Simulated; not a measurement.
Level of theory: DFT PBE, scalar-relativistic, plane waves, PAW. All cells share a 420 eV cutoff and Γ-centred k meshes spaced at most about 0.3 Å⁻¹ (about 0.25 or finer for metals, 2π included). No spin polarisation.

These are static total energies at zero pressure.

Two forms of Ti2TeAs2 were relaxed alike.

A.

```yaml
crystal:
  lattice:
    - [-2.37720, 2.37720, 4.46940]
    - [2.37720, -2.37720, 4.46940]
    - [2.37720, 2.37720, -4.46940]
  atoms:
    - { symbol: Ti, position: [0.75000, 0.25000, 0.50000] }
    - { symbol: Ti, position: [0.25000, 0.75000, 0.50000] }
    - { symbol: Te, position: [0.00000, 0.00000, 0.00000] }
    - { symbol: As, position: [0.64023, 0.64023, 0.00000] }
    - { symbol: As, position: [0.35977, 0.35977, 0.00000] }
```

B.

```yaml
crystal:
  lattice:
    - [1.83505, 1.05947, 8.99352]
    - [-1.83505, 1.05947, 8.99352]
    - [0.00000, -2.11894, 8.99352]
  atoms:
    - { symbol: Ti, position: [0.39023, 0.39023, 0.39023] }
    - { symbol: Ti, position: [0.61297, 0.61297, 0.61297] }
    - { symbol: Te, position: [0.21276, 0.21276, 0.21276] }
    - { symbol: As, position: [0.77683, 0.77683, 0.77683] }
    - { symbol: As, position: [0.00020, 0.00020, 0.00020] }
```

Question: Which form is favoured at zero pressure, and by what margin per atom?

Answer: B is lower, by 135 meV/atom. A has space group I4/mmm (No. 139), 20.2 Å³/atom and no gap on its mesh; B has space group R3m (No. 160), 21.0 Å³/atom and no gap. Counting As or Te atoms around Ti (for each partner element, those within 1.25 times its shortest distance or 1.15 times the sum of covalent radii, where it is the nearest in units of that sum or under 1.3; a plus sign parts groups by distance over the sum of covalent radii), A has Ti 4+4 and B has Ti 6. A holds As–As pairs (shortest 2.51 Å); in B the shortest As–As distance is 3.65 Å. In A, around Ti lie 4 As at 2.57 Å and 4 Te at 3.26 Å; Te has 2 As at 3.22 Å, 8 Ti at 3.26 Å and 8 As at 3.59 Å; around As lie 1 As at 2.51 Å, 4 Ti at 2.57 Å, 1 Te at 3.22 Å and 4 Te at 3.59 Å. In B, Ti on its first site is surrounded by 6 As at 2.56–2.61 Å; Te is surrounded by 3 Ti at 2.78 Å; around As on its first site lie 3 Ti at 2.56 Å; 2 more sites not described. Both come from invented guesses.

Spin–orbit coupling, which can matter for Te, is left out. Cells relaxed within their symmetry can be saddle points.
